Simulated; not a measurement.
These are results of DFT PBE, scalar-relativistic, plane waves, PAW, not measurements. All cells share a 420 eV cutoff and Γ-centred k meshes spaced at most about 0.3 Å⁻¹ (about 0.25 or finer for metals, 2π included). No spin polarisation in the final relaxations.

Each of these unrelaxed guesses is relaxed in cell and atoms within its symmetry. A guess keeps its type if space group and coordination stay and the shape of the cell changes little (axis ratios within about 15 %, angles within 6°); the volume may change.

1. Sn2PbO2

```
Sn Pb O
1.0
     4.22849    0.00000    0.00000
    -2.11424    3.66198    0.00000
     0.00000    0.00000    7.52218
Sn Pb O
2 1 2
Direct
  0.00000 0.00000 0.58607
  0.66667 0.33333 0.41746
  0.00000 0.00000 0.01853
  0.00000 0.00000 0.26458
  0.66667 0.33333 0.65097
```

2. TiW2

```
Ti W
1.0
     2.84642    0.00000    0.00000
    -1.42321    2.46507    0.00000
     0.00000    0.00000    6.97228
Ti W
1 2
Cartesian
  0.0000 0.0000 3.4861
  0.0000 1.6434 1.1620
  1.4232 0.8217 5.8102
```

3. Zr2GaTeSe

```
Zr Ga Te Se
1.0
     4.34675    0.00000    0.00000
    -2.17338    3.76440    0.00000
     0.00000    0.00000    7.05615
Zr Ga Te Se
2 1 1 1
Direct
  0.33333 0.66667 0.74676
  0.66667 0.33333 0.25407
  0.00000 0.00000 0.01250
  0.66667 0.33333 0.62527
  0.33333 0.66667 0.36139
```

4. Zn4Se3S

```
Zn Se S
1.0
    -2.75350    2.75350    5.50700
     2.75350   -2.75350    5.50700
     2.75350    2.75350   -5.50700
Zn Se S
4 3 1
Cartesian
  -1.3768 1.3768 6.8838
  1.3768 -1.3768 6.8838
  1.3768 1.3768 -1.3768
  1.3768 1.3768 4.1303
  0.0000 2.7535 2.7535
  2.7535 0.0000 2.7535
  0.0000 0.0000 0.0000
  0.0000 0.0000 5.5070
```

Question: Which guesses survive the relaxation?

Answer: Guesses 2 and 4 keep their type.

```json
{"guess": "1", "kept": "no", "start group": "P3m1", "end group": "P3m1", "V start (Å³/atom)": "23.3", "V end": "23.0", "b/a and c/a, end over start": "1.00, 1.42", "nearest neighbours start": "O 1, Pb 1, Sn 1/7", "nearest neighbours end": "O 4, Pb 1, Sn 4"}
{"guess": "2", "kept": "yes", "start group": "P-3m1", "end group": "P-3m1", "V start (Å³/atom)": "16.3", "V end": "16.6", "b/a and c/a, end over start": "1.00, 0.87", "nearest neighbours start": "Ti 12, W 12", "nearest neighbours end": "Ti 12, W 12"}
{"guess": "3", "kept": "no", "start group": "P3m1", "end group": "P3m1", "V start (Å³/atom)": "23.1", "V end": "26.2", "b/a and c/a, end over start": "1.00, 1.74", "nearest neighbours start": "Ga 6, Se 4, Te 4, Zr 4", "nearest neighbours end": "Ga 6, Se 3, Te 3, Zr 6"}
{"guess": "4", "kept": "yes", "start group": "I-42m", "end group": "I-42m", "V start (Å³/atom)": "20.9", "V end": "22.7", "b/a and c/a, end over start": "1.00, 1.00", "nearest neighbours start": "S 4, Se 4, Zn 4", "nearest neighbours end": "S 4, Se 4, Zn 4"}
```

Neighbours count within 15 % of an atom's shortest distance; end groups are read at 0.02 Å (0.05 Å in metals).

Weakly bound directions are ill-defined at this level, which has no dispersion term (Sn2PbO2 P3m1, Zr2GaTeSe P3m1). Spin–orbit coupling, which can matter for Pb, Te and W, is left out. Cells relaxed within their symmetry can be saddle points.

In counts of neighbours, a slash parts the counts of unlike sites.

Cost: 4 of the runs behind this (PBE cell relaxation; inputs of 3 to 8 atoms) took 3.3 to 8.1 min of wall time each, on one thread of various Arm Neoverse and Intel Xeon processors. Launch command: `dft run input.yaml --threads 1 --pin off --max-ram 2560MiB --backend cpu --events-out ev --progress --plain --runs-dir out`. The hosts were shared, and the program was a development build.
